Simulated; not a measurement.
## Equation of state of silicon, bcc

Theory: DFT, LDA (PW92), plane waves (420 eV) with PAW, scalar-relativistic. (PAW data from PBE, frozen cores regenerated.)

The cell is scaled uniformly from the relaxed one, with fractional coordinates and shape fixed. Energies are extrapolated to zero smearing, pressures are those at the given smearing. Magnetic state: spin not included.

```json
{"V (Å³/atom)": "12.402", "E − E₀ (meV/atom)": "82.3", "P (GPa)": "17.30"}
{"V (Å³/atom)": "12.966", "E − E₀ (meV/atom)": "34.4", "P (GPa)": "10.34"}
{"V (Å³/atom)": "13.530", "E − E₀ (meV/atom)": "8.4", "P (GPa)": "4.73"}
{"V (Å³/atom)": "14.094", "E − E₀ (meV/atom)": "0.0", "P (GPa)": "0.18"}
{"V (Å³/atom)": "14.657", "E − E₀ (meV/atom)": "6.1", "P (GPa)": "-3.53"}
{"V (Å³/atom)": "15.221", "E − E₀ (meV/atom)": "24.1", "P (GPa)": "-6.54"}
{"V (Å³/atom)": "15.785", "E − E₀ (meV/atom)": "51.7", "P (GPa)": "-8.97"}
```

Task: Fit a third-order Birch-Murnaghan equation.

Result: V₀ = 14.12 Å³/atom, B₀ = 102 GPa, B₀′ = 4.1.

Cost: 7 timed runs behind this took 0.52 to 0.78 s of wall time each (median 0.77 s), on 2 threads (processor not recorded). The program was a development build.
